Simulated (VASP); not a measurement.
Ti2C, 3 atoms in the cell. It takes space group P-3m1 (No. 164, trigonal). Conventional cell: a = 3.060 Å, b = 3.060 Å, c = 4.850 Å, α = 90.00°, β = 90.00°, γ = 120.00°. Ti (site symmetry 3m) is surrounded by 3 C at 2.14 Å. Around C (site symmetry -3m) lie 6 Ti at 2.14 Å. The cell was built by a generator and needn't be a form met in nature.

| Property | Result |
| --- | --- |
| Program | VASP 6.6.1 |
| Task | relaxation of cell and atoms |
| Functional | PBE |
| Potentials or basis | VASP PAW PBE potentials, release 64 (Ti_sv, C) |
| Cutoff | 520 eV |
| k mesh | 8 × 8 × 4 |
| Occupations | gaussian, width 0.15 eV |
| Spin | no spin polarisation |
| Further INCAR settings | PREC = Normal; ALGO = Fast; EDIFF = 0.0001; IBRION = 2; EDIFFG = -0.08; NSW = 24; ISIF = 3 |

Potentials or basis: VASP PAW PBE potentials, release 64 (Ti_sv, C).

Command:

```sh
$ cat potpaw_PBE.64/Ti_sv/POTCAR potpaw_PBE.64/C/POTCAR > POTCAR
$ mpirun -np 1 vasp_std > vasp.out
```

Hardware: 1 thread of Intel(R) Xeon(R) Platinum 8488C (Sapphire Rapids), with other jobs on the host.

Problem. Estimate the wall time of this run.

Solution. It took 52 s on 1 thread of Intel(R) Xeon(R) Platinum 8488C (Sapphire Rapids), on a shared host, peak memory 0.14 GiB. Counts: scf iterations 69, k points 35, ion steps 7.
